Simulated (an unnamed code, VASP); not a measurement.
## One calculation of SrTe, two programs

The input INCAR:

```
SYSTEM = SrTe
PREC = Accurate
ENCUT = 520
EDIFF = 1E-6
ISMEAR = -1
SIGMA = 0.02
LREAL = .False.
LASPH = .True.
NELM = 100
ALGO = Normal
ISIF = 2
LWAVE = .False.
LCHARG = .False.
GGA = PE
NBANDS = 15
```

KPOINTS

```
Automatic mesh
0
Gamma
  6 6 6
  0 0 0
```

The input POSCAR:

```
SrTe
1.0
    0.0000000000      3.3527582052      3.3202364506
    3.3527582052      0.0000000000      3.3202364506
    3.3527582052      3.3527582052      0.0000000000
Sr Te
1 1
Direct
    0.0000000000      0.0000000000      0.0000000000
    0.5000000000      0.5000000000      0.5000000000
```

Input for the unnamed code:

```yaml
crystal:
  lattice:
    - [0.0, 3.3527582052, 3.3202364506]
    - [3.3527582052, 0.0, 3.3202364506]
    - [3.3527582052, 3.3527582052, 0.0]
  atoms:
    - { symbol: Sr, position: [0.0, 0.0, 0.0] }
    - { symbol: Te, position: [0.5, 0.5, 0.5] }
kpoints:
  mp_grid: { grid: [6, 6, 6] }
  band_path:
    path:
      - [0.0, 0.0, 0.0]
      - [0.5, 0.0, 0.5]
      - [0.625, 0.25, 0.625]
      - [0.375, 0.375, 0.75]
      - [0.5, 0.5, 0.5]
      - [0.5, 0.25, 0.75]
      - [0.5, 0.5, 0.0]
    npoints: 1
hamiltonian:
  xc: pbe
scf:
  occupations: { method: fermi_dirac, width: 0.02 }
  n_extra_bands: 4
output:
  forces: true
  stress: true
  eigenvalues: true
```

Change from the starting cell: uniaxial_z strain -1.0%.

Alike in both runs: task single point; functional PBE; k mesh 6 × 6 × 6; occupations fermi-dirac, width 0.02 eV; no spin polarisation.

```csv
,VASP,unnamed code
version,VASP 6.6.1,unnamed code
potentials or method,"VASP PAW PBE potentials, release 64 (Sr_sv, Te)","plane waves, PAW"
plane-wave cutoff (eV),520,420
valence electrons in the cell,16,26
```

The unnamed code gave:

```
gap on the k mesh at the Fermi level (eV)       : 1.74
pressure (GPa)                                  : 0.5
largest component of the traceless stress (GPa) : 0.46
```

What did VASP give for the same quantities?

gap on the k mesh at the Fermi level (eV): 1.71; pressure (GPa): 0.6; largest component of the traceless stress (GPa): 0.46.

The two sets of potentials don't hold the same shells in valence.

Caveats: spin-orbit coupling is left out, which moves the levels of the heavy elements. A k mesh can miss the band edges.

Cost of the runs:

|  | unnamed code | VASP |
| --- | --- | --- |
| wall time | 3.3 s | not given |
| run on | 4 threads | 1 core |
| processor | not recorded | AMD EPYC 7R43 (Zen 3) |
| launch command | `dft run input.yaml --threads 4 --pin off --max-ram 3686MiB --backend cpu --events-out ev --progress --plain --runs-dir out` | `mpirun -np 1 vasp_std > vasp.out` |

Each run was timed once on a host shared with other jobs, which can slow it. A run may also have computed things that aren't shown. The unnamed code was a development build. These times show the scale of the cost.
